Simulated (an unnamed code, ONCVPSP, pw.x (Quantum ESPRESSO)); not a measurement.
Equation-of-state test of one ONCV potential (gold)

```json
{
  "Element": "Au (Z = 79)",
  "Generator": "ONCVPSP 4.0.1.1 (patched build)",
  "Type": "optimised norm-conserving Vanderbilt (ONCV)",
  "Functional": "PBE",
  "Relativity": "scalar-relativistic",
  "Frozen core": "[Kr] 4d10 4f14",
  "Valence charge": "19",
  "Reference configuration": "5s2 5p6 5d9 6s2",
  "Partial waves": "5s+6s: rc 1.70 bohr, ncon 4, nbas 8, qcut 5.6 1/bohr, 2 projectors; 5p: rc 1.55 bohr, ncon 5, nbas 8, qcut 10.5 1/bohr, 2 projectors, debl 4 Ha; 5d: rc 2.15 bohr, ncon 4, nbas 9, qcut 8.8 1/bohr, 3 projectors, debl 0.5 Ha",
  "Local potential": "polynomial inside 1.10 bohr (lpopt 2, dvloc0 6 Ha)",
  "Core correction": "Teter function, fcfact 5.25, rcfact 1.6"
}
```

Atomic tests: cutoffs needed: 39 Ha and 46 Ha (the cutoffs (Ha) at which the residual kinetic energy of the hardest occupied pseudo-wave falls to 1 and 0.1 mHa per electron); ghost test: no bound ghost flagged; no localised positive-energy state flagged; largest excitation error: -40 meV (all-electron minus pseudo) for 5s2 5p6 5d10 6s0, out of 4 test configurations.

Crystal test: sc Au in pw.x 7.5, no spin, 12³ k-points, Fermi–Dirac smearing 0.01 Ry, cutoffs 110/440 Ry. The reference is all-electron LAPW (unnamed code) with the same functional, mesh and smearing; V0 and B0 come from Birch–Murnaghan fits to the pressures at five volumes. Errors are pseudo minus all-electron; Δ is the rms difference of the E(V) curves that follow from these fits, minima aligned, over ±6 % about the mean V0. Mesh and smearing are coarse, so the numbers serve the comparison and aren't converged zero-temperature values; the lattice is a test structure that the element need not adopt.

```csv
V (Å³/atom),P all-electron (GPa),P pseudo (GPa)
19.753,5.83,5.12
20.273,2.51,1.84
20.793,-0.30,-0.91
21.313,-2.67,-3.22
21.833,-4.67,-5.18
```

All-electron: a0 = 2.747 Å (V0 = 20.73 Å³/atom), B0 = 104.8 GPa.

Pseudopotential: mean pressure error (GPa): -0.61; a0 (Å): 2.742; a0 error (%): -0.20; B0 error (%): +1.4; Δ (meV/atom): 2.8.

Problem. At the middle volume, how do free energy and pressure move when the wave cutoff is lowered (ecutrho kept at four times it)?

Solution.

```csv
cutoff (Ry),shift of F (meV/atom),shift of P (GPa)
50,+4621.3,-102.10
66,+878.1,-35.63
88,+33.4,-2.66
```

The run at the middle volume (84 k-points, 10 iterations) took about 42 s on one core of a shared host (Neoverse-V2, 96 threads, 742 GiB, load 56).
